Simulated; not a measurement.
# YbSe (rocksalt): zero-pressure volume and bulk modulus with PBE + D3(BJ)

Aim: take the cell of YbSe (rocksalt) to zero pressure with PBE + D3(BJ), then fit an equation of state.

Computed with an electronic-structure code (DFT PBE + D3(BJ), scalar-relativistic, plane waves, PAW, unless a step's input says otherwise).

### Step 1. The starting structure

The structure is cubic, space group Fm-3m (No. 225). Conventional cell: a = 5.867 Å, b = 5.867 Å, c = 5.867 Å, α = 90.00°, β = 90.00°, γ = 90.00°. Yb (site symmetry m-3m) has 6 Se at 2.93 Å as nearest neighbours. Around Se (site symmetry m-3m) lie 6 Yb at 2.93 Å.

Structure file:

```xyz
2
Lattice="0.0000 2.9335 2.9335 2.9335 0.0000 2.9335 2.9335 2.9335 0.0000" Properties=species:S:1:pos:R:3 pbc="T T T"
Yb    2.9335    2.9335    2.9335
Se    0.0000    0.0000    0.0000
```

At PBE, an earlier run found -0.31 GPa for this cell of 25.244 Å³/atom (8×8×8 mesh), no gap.

### Step 2. At the given cell

The input, input.yaml:

```yaml
crystal:
  lattice:
    - [0.0, 2.933499761, 2.933499761]
    - [2.933499761, 0.0, 2.933499761]
    - [2.933499761, 2.933499761, 0.0]
  atoms:
    - { symbol: Yb, position: [0.5, 0.5, 0.5] }
    - { symbol: Se, position: [0.0, 0.0, 0.0] }
basis:
  ecutwfc: 420
  ecutrho_ratio: 4
kpoints:
  mp_grid: { grid: [8, 8, 8] }
hamiltonian:
  xc: pbe
  dispersion: d3bj
scf:
  occupations: { method: gaussian, width: 0.05 }
output:
  forces: true
  stress: true
  eigenvalues: true
```

On the command line:

```console
$ dft run input.yaml --threads 4 --pin off --max-ram 6144MiB --backend cpu --events-out ev --progress --plain --runs-dir out
```

Further steps of the session: A step to a new volume; A step to a new volume; Volume × 0.98 of the new zero; Volume × 1.02 of the new zero; Volume × 0.96 of the new zero; Volume × 1.04 of the new zero.

What does the calculation give? Wanted: V0; B0; gap on the mesh; dispersion energy.

The runs gave:

| quantity | value |
| --- | --- |
| V0 | 23.822 Å³/atom |
| B0 | 57 GPa |
| gap on the mesh | none (metal) |
| dispersion energy | -417 meV/atom |
| time in all | 5.8 s |

What this shows: PBE + D3(BJ) puts the minimum at 23.82 Å³/atom, -5.6 % from the cell given, which stood at -0.3 GPa under PBE, with a bulk modulus of 57 GPa. Measured lattice constant a of YbSe: 5.934 Å (a printed reference work, data compilation, original work of 1974). This calculation gives 5.754 Å (-3.0 %). The calculation is for 0 K without zero-point motion. Spin polarisation wasn't allowed in this run. Without a U the filled Yb 4f bands lie too high, so the metal holds for this level alone. Spin–orbit coupling is left out, though the cell holds Yb; it splits the 4f levels.

**Sources of the measured values.**

From a printed reference work, data compilation, original work of 1974, for a bulk crystal of YbSe: lattice constant a 5.934 ± 0.001 Å.

Run times: 8 of the runs behind this (inputs of 2 atoms) needed 0.74 to 0.92 s of wall time each (median 0.83 s), on 4 threads of Arm Neoverse V1. Of these: PBE single point, 0.92 s. The hosts were shared with other jobs. The program was a development build.
